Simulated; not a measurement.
**Sn started on a Mg site in rocksalt MgS, 64 atoms, charge +1**

Method: DFT, PBEsol, PAW, plane waves.

Command:

```sh
dft run in.yaml --threads 8 --pin off --max-ram 118750MiB --runs-dir r --events-out ev --progress --plain --backend cuda --devices 0, --max-vram 170GiB
```

The input less its lattice and atoms (starting moments on atoms near the defect: 1 μB in all):

```yaml
crystal:
  symmetry: { detect: false }
kpoints:
  mp_grid: { grid: [1, 1, 1], shift: [0.25, 0.25, 0.25] }
hamiltonian:
  xc: pbesol
total_charge: 1
magnetization:
  spin_polarized: true
scf:
  occupations: { method: fermi_dirac, width: 0.01 }
relax:
  f_tol: 0.03
  max_steps: 80
  escape_saddle: false
  adjacent_minimum: "off"
output:
  forces: true
  eigenvalues: true
  populations: true
  charged_corrections: { epsilon: 10 }
```

Start:

```xyz
64
Lattice="10.3640 0.0000 0.0000 0.0000 10.3640 0.0000 0.0000 0.0000 10.3640" Properties=species:S:1:pos:R:3 pbc="T T T"
S     2.5736   10.3423   10.3395
S     2.6036   10.3602    5.1893
S     2.5991    5.1897   10.3607
S     2.5584    5.2003    5.1592
S     7.7721   10.3580   10.3616
S     7.7756   10.3546    5.1828
S     7.7657    5.1306    0.0185
S     7.7994    5.1940    5.2048
S     0.0056    2.5865    0.0164
S     0.0147    2.5698    5.1826
S    10.3637    7.7793    0.0063
S    10.3338    7.7647    5.1623
S     5.2255    2.6456   10.3443
S     5.1630    2.6261    5.1812
S     5.1950    7.7863    0.0034
S     5.1912    7.7452    5.2006
S    10.3588   10.3597    2.5841
S     0.0415    0.0163    7.7646
S    10.3510    5.1778    2.5885
S     0.0012    5.1954    7.7700
S     5.1466   10.3554    2.5850
S     5.1723    0.0053    7.7878
S     5.2195    5.1856    2.5978
S     5.1654    5.1939    7.7655
S     2.5792    2.5950    2.6130
S     2.5744    2.5912    7.7630
S     2.5848    7.7554    2.5712
S     2.5942    7.7639    7.7583
S     7.7527    2.6017    2.5796
S     7.7674    2.5781    7.7751
S     7.7681    7.7792    2.5654
S     7.7591    7.7854    7.7680
Mg   10.3291    0.0061    0.0002
Mg    0.0103   10.3105    5.1881
Mg    0.0024    5.1574   10.3522
Mg    0.0251    5.1790    5.1684
Mg    5.1682    0.0070    0.0254
Mg    5.1810   10.3479    5.2006
Mg    5.1746    5.1878   10.3359
Mg    2.5781    2.5710   10.3503
Mg    2.5835    2.6397    5.1766
Mg    2.6151    7.7878    0.0123
Mg    2.5939    7.7809    5.2189
Mg    7.7770    2.6141   10.3504
Mg    7.7876    2.6008    5.1989
Mg    7.7765    7.7608   10.3510
Mg    7.7842    7.7659    5.1705
Mg    2.5876    0.0257    2.5910
Mg    2.5834    0.0223    7.7956
Mg    2.5784    5.2266    2.5838
Mg    2.5880    5.1731    7.8077
Mg    7.7638   10.3523    2.5937
Mg    7.7890    0.0220    7.7871
Mg    7.7680    5.2088    2.6026
Mg    7.7503    5.1604    7.7425
Mg   10.3440    2.5795    2.6140
Mg    0.0158    2.5943    7.7383
Mg    0.0021    7.7459    2.5763
Mg    0.0425    7.7725    7.7555
Mg    5.1790    2.5907    2.6168
Mg    5.1762    2.6216    7.7723
Mg    5.1755    7.7767    2.5827
Mg    5.1993    7.7633    7.7818
Sn    5.1567    5.2053    5.1858
```

Steps:

```
 step  energy less the first (eV)  largest force component (eV/Å)
start                       0.000                           0.615
    1                      -0.293                           0.167
    2                      -0.340                           0.008
```

A structure on the way, about -0.29 eV from the start:

```
S Mg Sn
1.0
    10.36396    0.00000    0.00000
     0.00000   10.36396    0.00000
     0.00000    0.00000   10.36396
S Mg Sn
32 31 1
Direct
  0.25074 0.00002 0.99922
  0.25126 0.99891 0.49992
  0.25084 0.50035 0.00068
  0.24593 0.50020 0.49913
  0.75023 0.00193 0.99989
  0.74746 0.00029 0.49980
  0.74840 0.50047 0.99842
  0.75402 0.50047 0.50079
  0.99926 0.25065 0.99942
  0.00011 0.25136 0.49915
  0.99959 0.74993 0.00057
  0.99978 0.75033 0.49992
  0.49875 0.25064 0.00027
  0.49922 0.24654 0.50075
  0.50011 0.74729 0.99916
  0.50092 0.75327 0.49946
  0.00151 0.00045 0.25071
  0.99988 0.99979 0.74962
  0.99838 0.50040 0.25092
  0.00059 0.49984 0.74922
  0.49976 0.99979 0.24961
  0.49806 0.00006 0.74835
  0.50070 0.50049 0.24668
  0.49996 0.49972 0.75317
  0.25183 0.25123 0.25018
  0.25047 0.25181 0.74840
  0.25107 0.74825 0.25091
  0.25056 0.74857 0.74875
  0.74910 0.25007 0.25159
  0.74953 0.25054 0.74851
  0.74888 0.74941 0.25099
  0.74892 0.74994 0.75063
  0.99839 0.00037 0.00098
  0.99990 0.99839 0.50040
  0.99931 0.49927 0.99916
  0.00095 0.50096 0.49953
  0.50038 0.99837 0.99987
  0.49887 0.99977 0.50069
  0.49908 0.49752 0.99959
  0.24736 0.24926 0.99890
  0.24741 0.24902 0.49845
  0.25025 0.75157 0.00166
  0.24845 0.75284 0.50264
  0.74820 0.25371 0.99988
  0.75305 0.24832 0.50030
  0.75061 0.75160 0.00012
  0.75385 0.75220 0.50114
  0.25074 0.00198 0.25032
  0.24812 0.00167 0.75135
  0.24617 0.50246 0.24764
  0.24765 0.50000 0.75534
  0.75186 0.99938 0.24992
  0.74897 0.00116 0.75108
  0.75046 0.50065 0.24688
  0.75267 0.49979 0.74967
  0.99970 0.24941 0.24993
  0.00135 0.24937 0.74737
  0.00056 0.74967 0.24908
  0.00208 0.74910 0.75072
  0.50111 0.24803 0.24966
  0.49996 0.24761 0.75332
  0.49985 0.75228 0.24600
  0.50146 0.75220 0.75193
  0.49998 0.50055 0.49843
```

End:

```xyz
64
Lattice="10.3640 0.0000 0.0000 0.0000 10.3640 0.0000 0.0000 0.0000 10.3640" Properties=species:S:1:pos:R:3 pbc="T T T"
S     2.5936    0.0017   10.3634
S     2.5968    0.0021    5.1819
S     2.5964    5.1847    0.0003
S     2.5560    5.1827    5.1814
S     7.7694    0.0027    0.0000
S     7.7662    0.0014    5.1805
S     7.7657    5.1836   10.3630
S     7.8067    5.1851    5.1811
S    10.3619    2.5957   10.3624
S    10.3622    2.5993    5.1802
S    10.3631    7.7711    0.0001
S     0.0001    7.7693    5.1812
S     5.1799    2.5989    0.0001
S     5.1809    2.5596    5.1821
S     5.1807    7.7673    0.0007
S     5.1829    7.8091    5.1824
S     0.0002    0.0027    2.5942
S    10.3628    0.0019    7.7692
S    10.3629    5.1840    2.5957
S    10.3622    5.1838    7.7653
S     5.1805    0.0017    2.5962
S     5.1803    0.0006    7.7659
S     5.1815    5.1838    2.5573
S     5.1814    5.1843    7.8072
S     2.5979    2.6008    2.5977
S     2.5971    2.6006    7.7644
S     2.5983    7.7664    2.5996
S     2.5972    7.7661    7.7642
S     7.7643    2.6005    2.5968
S     7.7639    2.5999    7.7636
S     7.7650    7.7668    2.5979
S     7.7660    7.7678    7.7657
Mg   10.3624    0.0012    0.0000
Mg   10.3635    0.0018    5.1819
Mg   10.3629    5.1831   10.3624
Mg   10.3633    5.1848    5.1805
Mg    5.1822    0.0015   10.3639
Mg    5.1818    0.0023    5.1815
Mg    5.1809    5.1814    0.0007
Mg    2.5815    2.5867   10.3626
Mg    2.5556    2.5589    5.1813
Mg    2.5840    7.7821    0.0002
Mg    2.5585    7.8085    5.1829
Mg    7.7775    2.5869   10.3623
Mg    7.8050    2.5608    5.1798
Mg    7.7780    7.7818   10.3631
Mg    7.8076    7.8090    5.1824
Mg    2.5844    0.0021    2.5838
Mg    2.5830    0.0024    7.7795
Mg    2.5556    5.1837    2.5570
Mg    2.5561    5.1832    7.8070
Mg    7.7788    0.0013    2.5846
Mg    7.7779    0.0017    7.7781
Mg    7.8054    5.1843    2.5562
Mg    7.8055    5.1833    7.8059
Mg   10.3627    2.5872    2.5828
Mg   10.3618    2.5862    7.7768
Mg   10.3638    7.7814    2.5838
Mg    0.0005    7.7813    7.7791
Mg    5.1812    2.5594    2.5583
Mg    5.1809    2.5586    7.8061
Mg    5.1817    7.8085    2.5571
Mg    5.1811    7.8083    7.8080
Sn    5.1809    5.1852    5.1821
```

Self-consistency was reached.

Time: 3.7 s of wall time on one NVIDIA GB200 with 8 processor threads, on a host shared with other runs; peak host memory 2 GiB.

(1) How much energy did the relaxation gain, and which atom moved most?

The moment started at 1 μB and ended at 1.0 μB; no other spin state is shown. The one k point has no symmetry partners, which can distort the end along one axis.

Results:

(1) 0.34 eV in 2 steps, from a start with small random displacements; atom 55 (Mg) moved 0.09 Å, the median atom 0.03 Å (drift of the whole cell removed).
